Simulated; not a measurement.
A relaxation computed with an electronic-structure code, from input to last step.

```yaml
crystal:
  lattice:
    - [0.0, 3.6331414455, 3.6331414455]
    - [3.6331414455, 0.0, 3.6331414455]
    - [3.6331414455, 3.6331414455, 0.0]
  atoms:
    - { symbol: Cs, position: [0.0, 0.0, 0.0] }
    - { symbol: Rh, position: [0.5, 0.5, 0.5] }
    - { symbol: Rh, position: [0.25, 0.25, 0.25] }
    - { symbol: Rh, position: [0.75, 0.75, 0.75] }
basis:
  ecutwfc: 420
kpoints:
  mp_grid: { grid: [4, 4, 4] }
hamiltonian:
  xc: pbe
scf:
  occupations: { method: gaussian, width: 0.1 }
  lower_state_search: "off"
output:
  forces: true
  stress: true
  eigenvalues: true
relax:
  adjacent_minimum: "off"
  f_tol: 0.04
  max_steps: 70
  cell: { stress_tol: 0.4 }
```

```bash
dft run input.yaml --threads 1 --pin off --max-ram 2560MiB --backend cpu --events-out ev --progress --plain --runs-dir out
```

Computed with DFT PBE, scalar-relativistic, plane waves, PAW.

Of 6 frames 6 are shown, positions in Å and forces in eV/Å; the SCF threshold varies from step to step. Steps run on the plane waves of an earlier cell, with a Pulay correction in the pressure. The basis is chosen afresh for the last frame, the zero of the energies, and at times for earlier ones too; energy and pressure step there, also at an unchanged geometry.

```xyz
4
Lattice="0.0000 3.6331 3.6331 3.6331 0.0000 3.6331 3.6331 3.6331 0.0000" Properties=species:S:1:pos:R:3:forces:R:3 pbc="T T T" step=1 free_energy_over_end_meV_per_atom=289.13 pressure_GPa=-12.32
Cs    0.0000    0.0000    0.0000    0.0000    0.0000    0.0000
Rh    3.6331    3.6331    3.6331    0.0000    0.0000    0.0000
Rh    1.8166    1.8166    1.8166    0.0000    0.0000    0.0000
Rh    5.4497    5.4497    5.4497    0.0000    0.0000    0.0000
4
Lattice="0.0000 3.4560 3.4560 3.4560 0.0000 3.4560 3.4560 3.4560 0.0000" Properties=species:S:1:pos:R:3:forces:R:3 pbc="T T T" step=2 free_energy_over_end_meV_per_atom=64.64 pressure_GPa=-8.15
Cs    0.0000    0.0000    0.0000    0.0000    0.0000    0.0000
Rh    3.4560    3.4560    3.4560    0.0000    0.0000    0.0000
Rh    1.7280    1.7280    1.7280    0.0000    0.0000    0.0000
Rh    5.1840    5.1840    5.1840    0.0000    0.0000    0.0000
4
Lattice="0.0000 3.2789 3.2789 3.2789 0.0000 3.2789 3.2789 3.2789 0.0000" Properties=species:S:1:pos:R:3:forces:R:3 pbc="T T T" step=3 free_energy_over_end_meV_per_atom=7.64 pressure_GPa=4.28
Cs    0.0000    0.0000    0.0000    0.0000    0.0000    0.0000
Rh    3.2789    3.2789    3.2789    0.0000    0.0000    0.0000
Rh    1.6395    1.6395    1.6395    0.0000    0.0000    0.0000
Rh    4.9184    4.9184    4.9184    0.0000    0.0000    0.0000
4
Lattice="0.0000 3.3358 3.3358 3.3358 0.0000 3.3358 3.3358 3.3358 0.0000" Properties=species:S:1:pos:R:3:forces:R:3 pbc="T T T" step=4 free_energy_over_end_meV_per_atom=-0.84 pressure_GPa=-1.00
Cs    0.0000    0.0000    0.0000    0.0000    0.0000    0.0000
Rh    3.3358    3.3358    3.3358    0.0000    0.0000    0.0000
Rh    1.6679    1.6679    1.6679    0.0000    0.0000    0.0000
Rh    5.0037    5.0037    5.0037    0.0000    0.0000    0.0000
4
Lattice="0.0000 3.3239 3.3239 3.3239 0.0000 3.3239 3.3239 3.3239 0.0000" Properties=species:S:1:pos:R:3:forces:R:3 pbc="T T T" step=5 free_energy_over_end_meV_per_atom=-1.53 pressure_GPa=-0.02
Cs    0.0000    0.0000    0.0000    0.0000    0.0000    0.0000
Rh    3.3239    3.3239    3.3239    0.0000    0.0000    0.0000
Rh    1.6620    1.6620    1.6620    0.0000    0.0000    0.0000
Rh    4.9859    4.9859    4.9859    0.0000    0.0000    0.0000
4
Lattice="0.0000 3.3239 3.3239 3.3239 0.0000 3.3239 3.3239 3.3239 0.0000" Properties=species:S:1:pos:R:3:forces:R:3 pbc="T T T" step=6 free_energy_over_end_meV_per_atom=0.00 pressure_GPa=-0.03
Cs    0.0000    0.0000    0.0000    0.0000    0.0000    0.0000
Rh    3.3239    3.3239    3.3239    0.0000    0.0000    0.0000
Rh    1.6620    1.6620    1.6620    0.0000    0.0000    0.0000
Rh    4.9859    4.9859    4.9859    0.0000    0.0000    0.0000
```

The start puts this composition into another compound's structure type, which needn't suit it. At the end the space group is Fm-3m (tolerance 0.05 Å).

The run took 11 s on 1 thread of Arm Neoverse V1, with other jobs on the host, peak memory 0.36 GiB.

The k mesh is coarse.